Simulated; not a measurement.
**BeZn5Se6 (P-4m2) at 2 levels of theory**

One geometry, relaxed with PBE; plane waves with PAW potentials, scalar-relativistic. No spin polarisation. Gaps are the least over mesh and band path; pressure is positive in compression.

```
Be Zn Se
1.0
     3.97744    0.00000    0.00000
     0.00000    3.97744    0.00000
     0.00000    0.00000   17.02623
Be Zn Se
1 5 6
Direct
  0.50000 0.50000 0.50000
  0.00000 0.00000 0.65624
  0.50000 0.50000 0.82809
  0.00000 0.00000 0.00000
  0.50000 0.50000 0.17191
  0.00000 0.00000 0.34376
  0.50000 0.00000 0.74215
  0.00000 0.50000 0.91404
  0.50000 0.00000 0.08596
  0.00000 0.50000 0.25785
  0.50000 0.00000 0.43042
  0.00000 0.50000 0.56958
```

```
level  cutoff (eV)  k mesh  gap (eV)  pressure (GPa)
  PBE          420   8×8×2      1.45             0.0
```

Task: What comes out on the same cell with LDA?

Result:
```json
{"level": "LDA", "cutoff (eV)": "420", "k mesh": "8×8×2", "gap (eV)": "1.21", "pressure (GPa)": "-5.1"}
```

The cell was found from a structure generator's guess, not taken from experiment.

Wall-clock times with 12 atoms in the input, where recorded: PBE single point, 9.6 min; PBE cell relaxation, 10 min; LDA single point, 10 min. They ran on one thread of Intel Xeon at 2.5 GHz (Skylake/Cascade Lake). This isn't a like-for-like benchmark. The hosts were shared with other jobs. The program was a development build.
